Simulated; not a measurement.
# GaNi3: a trial structure relaxed, part 2 of 2

Where does this trial cell of GaNi3 go when cell and atoms are let free?

DFT PBE, scalar-relativistic, plane waves, PAW. Earlier steps stand in the parts before.

## (4) Another rough relaxation

The end of the coarse run is made exact in the group found at a tolerance of 0.06 Å and reduced to its primitive cell. The moments had died out, so spin is switched off.

Contents of input.yaml:

```yaml
crystal:
  lattice:
    - [4.7532423436, 0.0, 0.0]
    - [-2.3766211718, 4.1164286199, 0.0]
    - [0.0, 0.0, 2.4630089996]
  atoms:
    - { symbol: Ga, position: [0.0, 0.0, 0.0] }
    - { symbol: Ni, position: [0.5, 0.0, 0.5] }
    - { symbol: Ni, position: [0.0, 0.5, 0.5] }
    - { symbol: Ni, position: [0.5, 0.5, 0.5] }
basis:
  ecutwfc: 420
kpoints:
  mp_grid: { grid: [6, 6, 8] }
hamiltonian:
  xc: pbe
scf:
  occupations: { method: gaussian, width: 0.1 }
  lower_state_search: "off"
output:
  forces: true
  stress: true
  eigenvalues: true
relax:
  adjacent_minimum: "off"
  f_tol: 0.04
  max_steps: 70
  cell: { stress_tol: 0.4 }
```

Run with:

```console
$ dft run input.yaml --threads 4 --pin off --max-ram 8192MiB --backend cpu --events-out ev --progress --plain --runs-dir out
```

The log of the run (excerpt; [...] marks lines left out):

```text
Warning: RAYON_NUM_THREADS=4 ignored (pool sized by the plan → 4); use --threads N
[...]
Pseudopotentials: kind: paw
Pseudopotential: Ga, paw, valence charge 13, recommended cutoff 420 eV (normal), Ga.paw
Pseudopotential: Ni, paw, valence charge 18, recommended cutoff 420 eV (normal), Ni.paw
Functional definition: PBE
[...]
Crystal: 4 atoms, lattice volume = 48.192 Å³
Basis set: ecut = 420 eV, 927 PW (Γ), exchange–correlation on 64×64×36 points (8 copies of the dense FFT grid, shifted against one another)
Bands: 41, of which v1, the nominal top of the filled ones, is band 34 counted from 1 (33 counted from 0)
Symmetry: 24 space group operations
Space group: P6/mmm (ITA 191), of the structure as read, at distance tolerance 3.6e-5 Å
k-points: 35 of 288
[...]
SCF iter   1: F=—  HF=-21301.941333 eV  |F-HF|=—  |Δ(HF+E_count)|=         —  Δρ=7.63e-3  dr2=6.02e-3  ethr=1.77e-3  ⟨swp⟩=5.7  Hψ=4757  notcnv=0  defer=10
[...]
  atom   3  Ni     0.00000000    -0.00000000     0.00000000
  atom   4  Ni     0.00000000     0.00000000    -0.00000000
[...]
--- Stress (GPa, compression-positive) ---
        0.000888       0.000000      -0.000000
        0.000000       0.000888       0.000000
       -0.000000       0.000000       0.078802
  P = ⅓ Tr σ = 0.0269 GPa (0.269 kbar)
--- Band table (eV; the first three rows and the last of 35) ---
[...]
--- Relaxed structure (3 steps of the walk, 3 accepted, 1 SCFs on fresh bases) ---
  F+E_penalty+E_count = -21301.94609832 eV   max|allowed force component| = 4.178e-29 eV/Å   (the final SCF, on the basis selected at the relaxed cell)
  cell:  # Å, volume = 48.4672 Å³
    - [4.740789495343671, 0.0, 0.0]
    - [-2.3703947476718357, 4.105644136962028, 0.0]
    - [0.0, 0.0, 2.4900972960116103]
  atoms:
    - { symbol: Ga, position: [9.85085525915273e-37, 3.236365922856813e-36, 0.0] }
    - { symbol: Ni, position: [0.49999999999999994, -8.521161100415937e-36, 0.5] }
    - { symbol: Ni, position: [0.0, 0.49999999999999994, 0.5] }
    - { symbol: Ni, position: [0.49999999999999994, 0.49999999999999994, 0.5] }
```

Wall time 3.5 s (4 threads of Intel Xeon Platinum 8488C (Sapphire Rapids), shared host); peak memory 0.48 GiB.

Step by step:

| step | energy from step 1 (eV/cell) | largest force component (eV/Å) | pressure (GPa) | volume (Å³) |
| --- | --- | --- | --- | --- |
| 1 | 0.0000 | 0.0000 | 0.78 | 48.19 |
| 2 | -0.0044 | 0.0000 | 0.29 | 48.36 |
| 3 | -0.0060 | 0.0000 | 0.03 | 48.47 |
| 4 | -0.0061 | 0.0000 | 0.03 | 48.47 |

Step 1 is the start. Step 4 repeats the geometry before it on a plane-wave basis chosen anew for that cell, so its energy need not be comparable with the rows above.

|  | before | after | change |
| --- | --- | --- | --- |
| a (Å) | 4.753 | 4.741 | -0.3 % |
| b (Å) | 4.753 | 4.741 | -0.3 % |
| c (Å) | 2.463 | 2.490 | +1.1 % |
| volume (Å³/atom) | 12.05 | 12.12 | +0.6 % |
| shortest distance (Å) | 2.377 | 2.370 | -0.3 % |
| space group (0.01 Å) | P6/mmm | P6/mmm | same |

Forces and stress were held to the start's 24 operations: a distortion of lower symmetry was not tested.

## (5) Full relaxation

The end of the coarse run is made exact in the group found at a tolerance of 0.06 Å and reduced to its primitive cell.

Contents of input.yaml:

```yaml
crystal:
  lattice:
    - [4.7407894953, 0.0, 0.0]
    - [-2.3703947477, 4.105644137, 0.0]
    - [0.0, 0.0, 2.490097296]
  atoms:
    - { symbol: Ga, position: [0.0, 0.0, 0.0] }
    - { symbol: Ni, position: [0.5, 0.0, 0.5] }
    - { symbol: Ni, position: [0.0, 0.5, 0.5] }
    - { symbol: Ni, position: [0.5, 0.5, 0.5] }
basis:
  ecutwfc: 420
kpoints:
  mp_grid: { grid: [12, 12, 18] }
hamiltonian:
  xc: pbe
scf:
  occupations: { method: gaussian, width: 0.1 }
output:
  forces: true
  stress: true
  eigenvalues: true
  write_density: true
  write_potential: true
  elf: true
  volumetric_format: npy
relax:
  adjacent_minimum: "off"
  f_tol: 0.01
  max_steps: 80
  cell: { stress_tol: 0.05 }
```

Run with:

```console
$ dft run input.yaml --threads 4 --pin off --max-ram 8192MiB --backend cpu --events-out ev --progress --plain --runs-dir out
```

The log of the run (excerpt; [...] marks lines left out):

```text
Warning: RAYON_NUM_THREADS=4 ignored (pool sized by the plan → 4); use --threads N
[...]
[... 4 set-up lines as earlier in the session ...]
[...]
Crystal: 4 atoms, lattice volume = 48.467 Å³
Basis set: ecut = 420 eV, 939 PW (Γ), exchange–correlation on 64×64×36 points (8 copies of the dense FFT grid, shifted against one another)
Bands: 41, of which v1, the nominal top of the filled ones, is band 34 counted from 1 (33 counted from 0)
[... 2 set-up lines as earlier in the session ...]
k-points: 190 of 2592
[...]
SCF iter   1: F=—  HF=-21301.975991 eV  |F-HF|=—  |Δ(HF+E_count)|=         —  Δρ=8.75e-3  dr2=8.75e-3  ethr=1.77e-3  ⟨swp⟩=5.7  Hψ=25757  notcnv=0  defer=67
[...]
  atom   3  Ni     0.00000000    -0.00000000     0.00000000
  atom   4  Ni    -0.00000000     0.00000000     0.00000000
[...]
--- Stress (GPa, compression-positive) ---
       -0.001063      -0.000000       0.000000
       -0.000000      -0.001063       0.000000
        0.000000       0.000000       0.004220
  P = ⅓ Tr σ = 0.0007 GPa (0.007 kbar)
--- Band table (eV; the first three rows and the last of 190) ---
[...]
--- Relaxed structure (3 steps of the walk, 3 accepted, 1 SCFs on fresh bases) ---
  F+E_penalty+E_count = -21301.97412029 eV   max|allowed force component| = 6.324e-29 eV/Å   (the final SCF, on the basis selected at the relaxed cell)
  cell:  # Å, volume = 48.4384 Å³
    - [4.743962523081693, 2.8886756853714742e-11, 0.0]
    - [-2.3719812615658635, 4.108392059575625, 0.0]
    - [0.0, 0.0, 2.48528825679432]
  atoms:
    - { symbol: Ga, position: [1.481418453784166e-37, 1.5269962507317502e-38, 0.0] }
    - { symbol: Ni, position: [0.5, -4.0389678347315804e-28, 0.5] }
    - { symbol: Ni, position: [0.0, 0.5, 0.5] }
    - { symbol: Ni, position: [0.5000000000000001, 0.5, 0.5] }
```

Wall time 16 s (4 threads of Intel Xeon Platinum 8488C (Sapphire Rapids), shared host); peak memory 0.67 GiB.

Relaxation path:

| step | E - E(step 1) (eV/cell) | largest force component (eV/Å) | pressure (GPa) | volume (Å³) |
| --- | --- | --- | --- | --- |
| 1 | 0.0000 | 0.0000 | -0.05 | 48.47 |
| 2 | -0.0001 | 0.0000 | -0.01 | 48.45 |
| 3 | -0.0002 | 0.0000 | 0.00 | 48.44 |
| 4 | -0.0002 | 0.0000 | 0.00 | 48.44 |

Step 1 is the start. Step 4 repeats the geometry before it on a plane-wave basis chosen anew for that cell, so its energy need not be comparable with the rows above.

|  | before | after | change |
| --- | --- | --- | --- |
| a (Å) | 4.741 | 4.744 | +0.1 % |
| b (Å) | 4.741 | 4.744 | +0.1 % |
| c (Å) | 2.490 | 2.485 | -0.2 % |
| volume (Å³/atom) | 12.12 | 12.11 | -0.1 % |
| shortest distance (Å) | 2.370 | 2.372 | +0.1 % |
| space group (0.01 Å) | P6/mmm | P6/mmm | same |

Forces and stress were held to the start's 24 operations: a distortion of lower symmetry was not tested.

Density in a lattice plane of the grid's cell (edges 4.74 and 2.49 Å, at 0.000 of the third edge), which holds Ga and Ni.

Ten even steps from '0' (0.20 e/Å³) to '9' (55.78 e/Å³):
```
431000000000000000000013
100000000000000000000000
000000000001110000000000
000000000014641000000000
000000000026962000000000
000000000014641000000000
000000000001110000000000
100000000000000000000000
431000000000000000000013
961000000000000000000016
```
Columns run along the first of these edges and rows up along the second, over one cell in 24 and 10 even steps from the bottom left corner. Atoms in the plane (fractional): Ga at (0.00, 0.00), Ni at (0.50, 0.50).

ELF in the same plane.

Ten even steps from ' ' (0.03) to '@' (0.71):
```
      ::----====--::::::::::::::--====----::    
  ....::----==--::::::::::::::::::--==----::....
::--------==--::::::--======--::::::--==--------
------======--::::--++##%%##++--::::--======----
======++====::..::--**%%@@%%**--::..::====++====
------======--::::--++##%%##++--::::--======----
::--------==--::::::--======--::::::--==--------
  ....::----==--::::::::::::::::::--==----::....
      ::----====--::::::::::::::--====----::    
**    ..----====------------------====----..    
```
Columns run along the first of these edges and rows up along the second, over one cell in 24 and 10 even steps from the bottom left corner. Atoms in the plane (fractional): Ga at (0.00, 0.00), Ni at (0.50, 0.50).

Both are smooth fields of the valence electrons: close to the nuclei they are not physical.

## (6) Results

This closing draws on all 2 parts. Changes of volume or cell count from the first structure of part 1.

```
                              quantity                                                                       value
symmetry at the end (tolerance 0.05 Å)                                                space group P6/mmm (No. 191)
                     conventional cell  a = 4.744 Å, b = 4.744 Å, c = 2.485 Å, α = 90.00°, β = 90.00°, γ = 120.00°
                                volume                                                               12.11 Å³/atom
              energy over the elements                                                               +0.06 eV/atom
                       gap on the mesh                                                                none (metal)
```

The symmetry goes from space group P6mm (No. 183) to space group P6/mmm (No. 191), and the volume per atom shrinks by 13.4 % from the first guess. The formation energy is positive, so the separate elements lie lower. No finished test with a distortion of lower symmetry is shown, so the end may be a saddle point. Some metallic runs here have no spin polarisation while others do, so their energies compare only roughly. Other magnetic orders were not searched.
